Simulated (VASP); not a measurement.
**Sr3Ti2O7: relaxation of the atoms with LDA**

Slab: Sr3Ti2O7, a slab with vacuum.

```
Sr O Ti
1.0
     3.86011    0.00000    0.00000
     0.00000    3.86011    0.00000
     0.00000    0.00000   29.38689
Sr O Ti
3 7 2
Direct
  0.00000 0.00000 0.36865
  0.00000 0.00000 0.50000
  0.00000 0.00000 0.63135
  0.50000 0.50000 0.36865
  0.00000 0.50000 0.43432
  0.50000 0.00000 0.43432
  0.50000 0.50000 0.50000
  0.00000 0.50000 0.56568
  0.50000 0.00000 0.56568
  0.50000 0.50000 0.63135
  0.50000 0.50000 0.43432
  0.50000 0.50000 0.56568
```

The cell was built by a generator and needn't be a form met in nature.

```json
{
  "Program": "VASP 6.6.1",
  "Task": "relaxation of the atoms",
  "Functional": "LDA",
  "Potentials or basis": "VASP PAW LDA potentials, release 64 (Sr_sv, O, Ti_sv)",
  "Cutoff": "520 eV",
  "k mesh": "9 × 9 × 1",
  "Occupations": "gaussian, width 0.05 eV",
  "Spin": "no spin polarisation",
  "Dipole correction": "yes",
  "Further INCAR settings": "ALGO = Normal; EDIFF = 1e-07; IBRION = 2; EDIFFG = -0.02; NSW = 90"
}
```

```yaml
Energy_gained_by_relaxing: 30.4 meV/atom
Ionic_steps: 12
Largest_force_after_relaxing: 0.015 eV/Å
Band_gap_on_the_k_mesh: 1.92 eV, indirect (least direct gap 2.10 eV)
```

Forces on the atoms (eV/Å):
```
Sr   0.000  0.000  0.009
Sr   0.000  0.000  0.000
Sr   0.000  0.000 -0.009
O    0.000  0.000  0.012
O    0.000  0.000 -0.004
O    0.000  0.000 -0.004
O    0.000  0.000  0.000
O    0.000  0.000  0.004
O    0.000  0.000  0.004
O    0.000  0.000 -0.012
Ti   0.000  0.000 -0.015
Ti   0.000  0.000  0.015
```

The path:
```csv
step,energy change (eV),largest force (eV/Å),pressure (GPa)
1,0.0000,1.5574,-1.61
2,-0.2624,0.8267,-1.68
3,-0.3141,0.4681,-1.67
4,-0.3510,0.2772,-1.32
5,-0.3593,0.1202,-1.03
6,-0.3605,0.1669,-0.97
7,-0.3606,0.1367,-0.98
8,-0.3618,0.0834,-0.95
9,-0.3631,0.0750,-0.88
10,-0.3641,0.0529,-0.85
11,-0.3644,0.0299,-0.82
12,-0.3645,0.0151,-0.80
```

Final structure:
```xyz
12
Lattice="3.8601 0.0000 0.0000 0.0000 3.8601 0.0000 0.0000 0.0000 29.3869" Properties=species:S:1:pos:R:3 pbc="T T T"
Sr    0.0000    0.0000   11.0226
Sr    3.8601    3.8601   14.6934
Sr    3.8601    0.0000   18.3643
O     1.9301    1.9301   10.8135
O     0.0000    1.9301   12.7545
O     1.9301    3.8601   12.7545
O     1.9301    1.9301   14.6934
O     3.8601    1.9301   16.6324
O     1.9301    0.0000   16.6324
O     1.9301    1.9301   18.5734
Ti    1.9301    1.9301   12.7165
Ti    1.9301    1.9301   16.6704
```

Levels at points of the mesh, in eV from the valence-band top:
```csv
k point,band 46,band 47,band 48,band 49,band 50,band 51
"(0.00, 0.00, 0.00)",-0.32,-0.18,-0.18,1.92,2.00,2.80
```

Run time: 17 min on 4 MPI ranks on AMD EPYC 9R14 (Zen 4) (shared host), peak memory 0.59 GiB a rank.
